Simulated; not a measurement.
All numbers below come from DFT PBE, scalar-relativistic, plane waves, PAW. All cells share a 420 eV cutoff and Γ-centred k meshes spaced at most about 0.3 Å⁻¹ (about 0.25 or finer for metals, 2π included). Cells run with spin keep no moment; the others have no spin polarisation.

These are static total energies at zero pressure.

**Question.** Which of these relaxed structures of Zr2Te3Pd2 is the lowest in energy?
A.

```
CELL_PARAMETERS angstrom
4.23655 0.00000 0.00000
-2.11827 3.66896 0.00000
0.00000 0.00000 10.60932
ATOMIC_POSITIONS crystal
Zr 0.33333 0.66667 0.14772
Zr 0.66667 0.33333 0.85228
Te 0.33333 0.66667 0.68701
Te 0.66667 0.33333 0.31299
Te 0.00000 0.00000 0.00000
Pd 0.66667 0.33333 0.57705
Pd 0.33333 0.66667 0.42295
```

B.

```
CELL_PARAMETERS angstrom
5.49694 0.00000 0.00000
0.00000 5.49694 0.00000
0.00000 0.00000 5.66211
ATOMIC_POSITIONS crystal
Zr 0.00000 0.50000 0.50000
Zr 0.50000 0.00000 0.50000
Te 0.50000 0.50000 0.50000
Te 0.00000 0.50000 0.00000
Te 0.50000 0.00000 0.00000
Pd 0.00000 0.00000 0.74231
Pd 0.00000 0.00000 0.25769
```

C.

```
CELL_PARAMETERS angstrom
-2.71459 2.71459 5.55572
2.71459 -2.71459 5.55572
2.71459 2.71459 -5.55572
ATOMIC_POSITIONS crystal
Zr 0.13833 0.13833 0.00000
Zr 0.86167 0.86167 0.00000
Te 0.50000 0.50000 0.00000
Te 0.75000 0.25000 0.50000
Te 0.25000 0.75000 0.50000
Pd 0.50000 0.00000 0.50000
Pd 0.00000 0.50000 0.50000
```

**Answer.** A. The next of these, B, lies 67 meV/atom higher. Forms: A P-3m1; B P4/mmm; C I4/mmm. Counting Te atoms around Pd and Zr (those within 1.25 times the shortest such distance or 1.15 times the sum of covalent radii): A has Zr 6, Pd 4; B has Zr 4, Pd 4; C has Zr 4, Pd 4. All come from invented guesses. The lowest form computed isn't among them: it has space group P2_1/m (No. 11), 23.6 Å³/atom and lies 44 meV/atom below the best shown.

These runs have no spin–orbit coupling, which can matter for Te. Cells relaxed within their symmetry can be saddle points. Some types were kept out of the candidates beforehand, so the set may lack a known form.
